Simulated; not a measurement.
Input

```yaml
crystal:
  lattice:
    - [0.0, 2.3114054498, 2.3114054498]
    - [2.3114054498, 0.0, 2.3114054498]
    - [2.3114054498, 2.3114054498, 0.0]
  atoms:
    - { symbol: Mg, position: [0.0, 0.0, 0.0] }
hamiltonian:
  xc: revpbe
  pseudopotentials:
    kind: paw
    paw:
      Mg: "pseudopotentials/Mg.paw"
basis:
  ecutwfc: 420
  fft_grid_basis: typed
kpoints:
  mp_grid: { grid: [13, 13, 13], shift: [0, 0, 0] }
magnetization:
  spin_polarized: false
scf:
  occupations: { method: fermi_dirac, width: 0.1 }
  lower_state_search: "off"
output:
  stress: true
```

and its output:

```
Engine: dft, aarch64-unknown-linux-gnu
Pseudopotentials: kind: paw
Pseudopotential: Mg, paw, valence charge 10, recommended cutoff 420 eV (normal) 
Functional definition: revPBE
  parameter kappa = 1.245
  parameter beta = 0.06672455060314922
  exchange = pbe_x(kappa = kappa, mu = beta*pi^2/3)
  correlation = pbe_c(beta = beta)
Crystal: 1 atoms, lattice volume = 24.698 Å³
Basis set: ecut = 420 eV, 531 PW (Γ)
Bands: 9, of which v1, the nominal top of the filled ones, is band 5 counted from 1 (4 counted from 0)
Symmetry: 48 space group operations
Space group: Fm-3m (ITA 225), of the structure as read, at distance tolerance 2.9e-5 Å
k-points: 84 of 2197
Non-local potential: Mg, projectors of the file, l = 0: 3, l = 1: 2, l = 2: 1
PAW form: soft (Blöchl's): semilocal exchange-correlation on the pseudo side does not see the compensation charge
PAW frozen core: Mg, regenerated for the run's functional, and the local potential with it (the file was generated under x = pbe(κ = 0.804, μ = 0.2195149727645171), c = pbe(β = 0.06672455060314922))
PAW one-centre angular grid: Mg, 110 points (default); XC on 64 Gauss nodes
Initial density: superposition of atomic densities (neutral atoms: chi_scale 0, normalization atom), corrected by the library's trained network
Initial wavefunctions: pseudopotential atomic-orbital guess
Functional: x = revpbe(κ = 1.245, μ = 0.2195149727645171), c = pbe(β = 0.06672455060314922)
SCF iter   1: F=—  HF=-1925.833154 eV  |F-HF|=—  |Δ(HF+E_count)|=         —  Δρ=2.14e-3  dr2=4.15e-4  ethr=1.77e-3  ⟨swp⟩=5.4  Hψ=5264  notcnv=0
SCF iter   2: F=—  HF=-1925.832988 eV  |F-HF|=—  |Δ(HF+E_count)|=   1.66e-4  Δρ=5.78e-4  dr2=5.74e-5  ethr=4.15e-6  ⟨swp⟩=2.0  Hψ=1843  notcnv=0
SCF iter   3: F=—  HF=-1925.833009 eV  |F-HF|=—  |Δ(HF+E_count)|=   2.11e-5  Δρ=1.54e-4  dr2=5.28e-6  ethr=5.74e-7  ⟨swp⟩=2.0  Hψ=1177  notcnv=0
iter 4 did not close the SCF: its close was put off for the readings that it lacked (scf_convergence_deferred on its scf_iter line)
SCF iter   4: F=-1925.833013 eV  HF=-1925.833013 eV  |F-HF|=9.90e-9  |Δ(HF+E_count)|=   3.55e-6  Δρ=9.53e-6  dr2=5.76e-9  ethr=5.28e-8  ⟨swp⟩=2.1  Hψ=1047  notcnv=0
iter 5 did not close the SCF: its close was put off for the readings that it lacked (scf_convergence_deferred on its scf_iter line)
SCF iter   5: F=-1925.833013 eV  HF=-1925.833013 eV  |F-HF|=6.59e-11  |Δ(HF+E_count)|=   1.99e-9  Δρ=7.76e-7  dr2=7.19e-11  ethr=5.76e-11  ⟨swp⟩=2.0  Hψ=1192  notcnv=0
SCF iter   6: F=-1925.833013 eV  HF=-1925.833013 eV  |F-HF|=9.09e-13  |Δ(HF+E_count)|=  8.28e-11  Δρ=8.87e-8  dr2=7.12e-13  ethr=1.00e-12  ⟨swp⟩=1.0  Hψ=2275  notcnv=0
SCF 1 converged in 6 iterations: F = -1925.833013 eV  dr2 = 7.12e-13
SCF converged after 6 iterations
Free energy (F): -1925.833013 eV
Harris-Foulkes:  -1925.833013 eV  (|F-HF|=9.09e-13)
Internal energy: -1925.817668 eV  (E = F + TS)
E sigma→0 (E₀):  -1925.825341 eV
Entropy (-TS):   -0.015345 eV (-15.345 meV/atom)
Fermi energy:    5.154152 eV
--- Per-component energies (eV) ---
  E_band       = -363.152980
  E_kinetic    = 74.213665
  E_local      = -1649.009451  (includes V_loc(G=0)·N_el)
  E_nonlocal   = 95.696168
  E_hartree    = 590.028263
  E_xc         = -28.152771
  E_vxc        = -36.191962  (∫ρ·V_xc dr)
  E_paw        = -294.503262  (= ΣΔE_a)
  E_vpaw       = -27.917895  (= ΣTr[D̂ρ^β])
  E_aug_tail   = -0.000004  (compensation charges beyond the density's cutoff)
  E_ewald      = -714.071913
  E_core_change = -0.018363  (= ΣΔE_core)
  E_smearing   = -0.015345  (= −TS)
  E_closure    = -0.000000  (closes the sum)
  Σ components = -1925.833013   (vs F -1925.833013, Δ=0.00e0)
--- Stress (GPa, compression-positive) ---
       -1.189703       0.000000      -0.000000
       -0.000000      -1.189703       0.000000
       -0.000000      -0.000000      -1.189703
  P = ⅓ Tr σ = -1.1897 GPa (-11.897 kbar)
```

The revPBE equation of state behind this needed 1.1 s on 2 threads (processor not recorded). The program was a development build.
